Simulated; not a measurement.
An added Pb started as a split pair with a Pb atom in rocksalt PbS, 65 atoms, charge 0

All numbers come from an electronic-structure code (PAW, plane waves, no spin–orbit coupling) at the single k point (¼, ¼, ¼) without its symmetry partners. The atoms were relaxed with PBEsol in a fixed cell; other functionals are single points on those atoms unless said otherwise. The valence top and gap of the host come from its small cell on a dense mesh, with the band extrema sought between the mesh points, lined up by the mean potential, PBEsol gap 0.19 eV, HSE06 gap 0.71 eV.

Relaxed structure:

```
CELL_PARAMETERS angstrom
11.80000 0.00000 0.00000
0.00000 11.80000 0.00000
0.00000 0.00000 11.80000
ATOMIC_POSITIONS crystal
S 0.25011 0.99997 0.00098
S 0.24888 0.00483 0.50114
S 0.24915 0.50034 0.00562
S 0.23451 0.52270 0.52191
S 0.75065 0.00137 0.00203
S 0.75148 0.99709 0.50235
S 0.75116 0.50135 0.00816
S 0.76864 0.48028 0.52482
S 0.99981 0.25022 0.00097
S 0.00465 0.24877 0.50113
S 0.00122 0.75077 0.00204
S 0.99691 0.75140 0.50236
S 0.50020 0.24942 0.00570
S 0.52225 0.23458 0.52198
S 0.50122 0.75144 0.00806
S 0.47985 0.76871 0.52468
S 0.00025 0.00032 0.25222
S 0.00098 0.00103 0.75208
S 0.99990 0.50075 0.25190
S 0.00324 0.50093 0.75440
S 0.50062 0.00028 0.25188
S 0.50084 0.00314 0.75439
S 0.50027 0.50106 0.22292
S 0.50432 0.50410 0.73634
S 0.24224 0.24243 0.24394
S 0.25293 0.25302 0.74802
S 0.25572 0.74486 0.25472
S 0.24768 0.75451 0.75761
S 0.74462 0.25598 0.25470
S 0.75442 0.24777 0.75758
S 0.75806 0.75825 0.24754
S 0.75017 0.75027 0.75209
Pb 0.99845 0.99861 0.99788
Pb 0.99914 0.99929 0.50101
Pb 0.99841 0.49884 0.99691
Pb 0.00101 0.49963 0.50034
Pb 0.49869 0.99863 0.99689
Pb 0.49956 0.00106 0.50035
Pb 0.49817 0.49840 0.98554
Pb 0.41369 0.41403 0.43676
Pb 0.24674 0.24694 0.99991
Pb 0.23512 0.23522 0.50520
Pb 0.24838 0.74958 0.00177
Pb 0.24563 0.75528 0.50290
Pb 0.74940 0.24853 0.00181
Pb 0.75494 0.24596 0.50303
Pb 0.75073 0.75091 0.00226
Pb 0.76467 0.76476 0.50785
Pb 0.24724 0.99910 0.24746
Pb 0.25027 0.99988 0.75177
Pb 0.24273 0.50019 0.23894
Pb 0.25337 0.50177 0.75255
Pb 0.75025 0.99982 0.24887
Pb 0.74692 0.99903 0.75275
Pb 0.75533 0.49857 0.24218
Pb 0.74603 0.49678 0.75494
Pb 0.99897 0.24734 0.24749
Pb 0.99974 0.25040 0.75177
Pb 0.99968 0.75035 0.24885
Pb 0.99889 0.74710 0.75275
Pb 0.50002 0.24288 0.23901
Pb 0.50156 0.25355 0.75259
Pb 0.49840 0.75551 0.24210
Pb 0.49660 0.74611 0.75486
Pb 0.58438 0.58468 0.44398
```

Chemical potentials μ are those of reference phases of the elements at zero temperature by the same functional (the usual solids, diamond for C, grey Sn, and the molecules H2, N2, O2, F2, Cl2, Br2 and S8).

| functional | E(defect) − E(host) − Σ nμ + q·E_VBM (eV) | monopole (eV) | alignment (eV) | formation energy at E_F = VBM (eV) | moment (μB) | wall time, shared host |
| --- | --- | --- | --- | --- | --- | --- |
| PBEsol | 3.65 | 0.00 | 0.00 | 3.65 | 0 (no spin) | 33 s on NVIDIA H100 (relaxation) |
| HSE06 | 4.34 | 0.00 | 0.00 | 4.34 | 0 (no spin) | 69 s on NVIDIA H100 |

HSE06 one-electron levels near the gap (the ten most localised at most), from the host's valence top:

```
level (eV)  spin  filling  atoms sharing it  element of the atom with most weight
     -0.21  both     2.00              30.1                                spread
      0.48  both     2.00              12.8                                    Pb
```

The charge may sit partly in a band of the host, at the cell's one k point and not at the band edge; then the formation energy is too high and the charge correction doesn't apply as it stands.

All elements are taken at their own reference at once; growth conditions shift these energies, within the limits that competing phases set.

One k point and a cell of this size can leave errors of several tenths of an eV in such numbers.
